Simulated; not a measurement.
input.yaml

```yaml
crystal:
  lattice:
    - [6.7444542424, 1.0e-10, 0.0]
    - [-3.3722271212, 5.8408687085, 0.0]
    - [0.0, 0.0, 1.283612267]
  atoms:
    - { symbol: C, position: [0.0, 0.0, 0.0] }
    - { symbol: C, position: [0.3333333333, 0.6666666667, 0.5] }
    - { symbol: C, position: [0.6666666667, 0.3333333333, 0.5] }
hamiltonian:
  xc: blyp
  pseudopotentials:
    kind: paw
    paw:
      C: "pseudopotentials/C.paw"
basis:
  ecutwfc: 420
  fft_grid_basis: typed
kpoints:
  mp_grid: { grid: [7, 7, 32], shift: [0, 0, 0] }
magnetization:
  spin_polarized: false
scf:
  occupations: { method: fermi_dirac, width: 0.1 }
```

and its output:

```
Engine: dft, aarch64-unknown-linux-gnu
Pseudopotentials: kind: paw
Pseudopotential: C, paw, valence charge 4, recommended cutoff 420 eV (normal) 
Functional definition: BLYP
  parameter beta = 0.0042
  parameter a = 0.04918
  parameter b = 0.132
  parameter c = 0.2533
  parameter d = 0.349
  exchange = b88_x(beta = beta)
  correlation = lyp_c(a = a, b = b, c = c, d = d)
Crystal: 3 atoms, lattice volume = 50.566 Å³
Basis set: ecut = 420 eV, 965 PW (Γ), exchange–correlation on 96×96×18 points (8 copies of the dense FFT grid, shifted against one another)
Bands: 10, of which v1, the nominal top of the filled ones, is band 6 counted from 1 (5 counted from 0)
Symmetry: 24 space group operations
Space group: P6/mmm (ITA 191), of the structure as read, at distance tolerance 3.7e-5 Å
k-points: 136 of 1568
Non-local potential: C, projectors of the file, l = 0: 2, l = 1: 2, l = 2: 1
PAW form: soft (Blöchl's): semilocal exchange-correlation on the pseudo side does not see the compensation charge
PAW frozen core: C, regenerated for the run's functional, and the local potential with it (the file was generated under x = pbe(κ = 0.804, μ = 0.2195149727645171), c = pbe(β = 0.06672455060314922))
PAW one-centre angular grid: C, 110 points (default); XC on 64 Gauss nodes
Initial density: superposition of atomic densities (neutral atoms: chi_scale 0, normalization atom), corrected by the library's trained network
Initial wavefunctions: pseudopotential atomic-orbital guess
Functional: x = b88, c = lyp
SCF iter   1: F=—  HF=-752.925131 eV  |F-HF|=—  |Δ(HF+E_count)|=         —  Δρ=1.05e-2  dr2=2.38e-2  ethr=1.77e-3  ⟨swp⟩=4.9  Hψ=8504  notcnv=0
SCF iter   2: F=—  HF=-752.920337 eV  |F-HF|=—  |Δ(HF+E_count)|=   4.79e-3  Δρ=1.71e-3  dr2=1.43e-3  ethr=1.99e-4  ⟨swp⟩=2.8  Hψ=3594  notcnv=0  defer=67
SCF iter   3: F=—  HF=-752.919868 eV  |F-HF|=—  |Δ(HF+E_count)|=   4.69e-4  Δρ=3.12e-4  dr2=2.48e-5  ethr=1.19e-5  ⟨swp⟩=2.2  Hψ=2060  notcnv=0  defer=67
SCF iter   4: F=—  HF=-752.920001 eV  |F-HF|=—  |Δ(HF+E_count)|=   1.33e-4  Δρ=3.21e-5  dr2=3.46e-7  ethr=2.07e-7  ⟨swp⟩=2.7  Hψ=2414  notcnv=0  defer=67
iter 5 did not close the SCF: its close was put off for the readings that it lacked (scf_convergence_deferred on its scf_iter line)
SCF iter   5: F=-752.920001 eV  HF=-752.920001 eV  |F-HF|=9.78e-10  |Δ(HF+E_count)|=   1.55e-8  Δρ=3.30e-6  dr2=4.40e-9  ethr=2.88e-9  ⟨swp⟩=1.7  Hψ=1554  notcnv=0  defer=67
SCF iter   6: F=-752.920001 eV  HF=-752.920001 eV  |F-HF|=3.75e-12  |Δ(HF+E_count)|=   2.62e-9  Δρ=3.98e-7  dr2=8.09e-11  ethr=3.66e-11  ⟨swp⟩=1.0  Hψ=3865  notcnv=0
SCF 1 converged in 6 iterations: F = -752.920001 eV  dr2 = 8.09e-11
SCF converged after 6 iterations
Free energy (F): -752.920001 eV
Harris-Foulkes:  -752.920001 eV  (|F-HF|=3.75e-12)
Internal energy: -752.895878 eV  (E = F + TS)
E sigma→0 (E₀):  -752.907939 eV
Entropy (-TS):   -0.024123 eV (-8.041 meV/atom)
Fermi energy:    1.093632 eV
--- Per-component energies (eV) ---
  E_band       = -86.249043
  E_kinetic    = 266.202605
  E_local      = -649.626323  (includes V_loc(G=0)·N_el)
  E_nonlocal   = 85.962456
  E_hartree    = 201.193262
  E_xc         = -137.667782
  E_vxc        = -169.356513  (∫ρ·V_xc dr)
  E_paw        = -303.991128  (= ΣΔE_a)
  E_vpaw       = -21.818018  (= ΣTr[D̂ρ^β])
  E_aug_tail   = 0.000028  (compensation charges beyond the density's cutoff)
  E_ewald      = -214.973960
  E_core_change = 0.004963  (= ΣΔE_core)
  E_smearing   = -0.024123  (= −TS)
  E_closure    = -0.000000  (closes the sum)
  Σ components = -752.920001   (vs F -752.920001, Δ=0.00e0)
```

Timing: the run behind this (3 atoms in its input) took 1.6 s of wall time on 2 threads (processor not recorded). The program was a development build.
